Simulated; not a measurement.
³³S nuclear quadrupole resonance in SnS₂ under strain

Cell: an entry of the Crystallography Open Database (COD), relaxed with PBE at fixed cell and then changed (z stretched by 1 %, ions relaxed).

```
CELL_PARAMETERS angstrom
3.60500 0.00000 0.00000
-1.80250 3.12202 0.00000
0.00000 0.00000 5.51460
ATOMIC_POSITIONS crystal
Sn 0.00000 0.00000 0.00000
S 0.66667 0.33333 0.73084
S 0.33333 0.66667 0.26916
```

Atoms are numbered from 1 in the order listed; like atoms form one site, named after its first atom.

The numbers come from a DFT calculation (PBE, plane waves and PAW, scalar-relativistic, 420 eV cutoff, Γ-centred 14×14×8 k-points, Fermi–Dirac smearing 0.02 eV).

³³S: I = 3/2, Q = -69.40 mb (year-2017 value). Static lattice, zero field.

(1) At which frequencies do the ³³S NQR lines lie?

Answers

(1) For I = 3/2 there is one line, ν = (|C_Q|/2)(1 + η²/3)^½.

```
site  atoms  V_zz (10²¹ V/m²)  C_Q (MHz)     η  line frequencies (MHz)
   S   2, 3             -3.35       5.62  0.00                    2.81
```

An axis of threefold or higher order runs through S, so V_zz lies along it and η is zero.

Without spin–orbit coupling (the program notes it for Sn) the gradients can shift by some per cent, and by up to a factor of two, as the program warns. At this changed cell the PBE pressure is 7 GPa.

Cost: the run behind this (3 atoms in its input) took 14 s (wall time) on one thread of Intel Xeon 6975P-C (Granite Rapids), with a peak memory of 0.57 GiB. Launch command: `dft run input.yaml --threads 1 --pin off --max-ram 3072MiB --backend cpu --events-out ev --progress --plain --runs-dir out`. The host was shared, and the program was a development build.
